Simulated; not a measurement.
Computed with an electronic-structure code, DFT PBE, scalar-relativistic, plane waves, PAW. All cells share a 420 eV cutoff and Γ-centred k meshes spaced at most about 0.3 Å⁻¹ (about 0.25 or finer for metals, 2π included). No spin polarisation.

All energies are static (0 K, no zero-point motion).

Two forms of Al₃BSb₂ were relaxed alike.

1.

```
Al B Sb
1.0
     3.49302    0.00000    0.00000
    -1.74651    3.02505    0.00000
     0.00000    0.00000   10.82215
Al B Sb
3 1 2
Direct
  0.33333 0.66667 0.08555
  0.66667 0.33333 0.91445
  0.00000 0.00000 0.50000
  0.00000 0.00000 0.00000
  0.66667 0.33333 0.31185
  0.33333 0.66667 0.68815
```

2.

```
Al B Sb
1.0
     2.14010   -9.22517    0.00000
     2.14010    9.22517    0.00000
     0.00000    0.00000    3.28545
Al B Sb
3 1 2
Direct
  0.07442 0.92558 0.50000
  0.92558 0.07442 0.50000
  0.50000 0.50000 0.00000
  0.00000 0.00000 0.00000
  0.66615 0.33385 0.50000
  0.33385 0.66615 0.50000
```

Question: Which form is favoured at zero pressure, and by what margin per atom?

Answer: Cell 2 is lower, by 95 meV/atom. Cell 1 has space group P-3m1 (No. 164), 19.1 Å³/atom and no gap on its mesh; cell 2 has space group Cmmm (No. 65), 21.6 Å³/atom and no gap. Counting B or Sb atoms around Al (for each partner element, those within 1.25 times its shortest distance or 1.15 times the sum of covalent radii, where it is the nearest in units of that sum or under 1.3; a slash parts the counts of unlike sites), cell 1 has Al 6 and cell 2 has Al 2/4. Even the lower one lies +0.07 eV/atom against the reference forms of the elements (uncorrected), so neither is stable at this level. In cell 1, Al on a site of symmetry 3m is surrounded by 3 B at 2.22 Å, 3 Al at 2.74 Å and 3 Sb at 3.17 Å; B is surrounded by 6 Al at 2.22 Å; Sb has 3 Al at 2.87 Å, 3 Al at 3.17 Å and 6 Sb at 3.49 Å; 1 more site not described. In cell 2, Al on a site of symmetry m2m has 2 B at 2.14 Å, 2 Sb at 2.73 Å and 1 Al at 2.75 Å; B has 6 Al at 2.14 Å; around Sb lie 2 Al at 2.73 Å; 1 more site not described. Both come from invented guesses.

No dispersion correction is applied, so the spacing and binding between layers, chains or molecules are poorly described (Cmmm), and this can change margins and order among such cells. These runs have no spin–orbit coupling, which can matter for Sb. Cells relaxed within their symmetry can be saddle points.
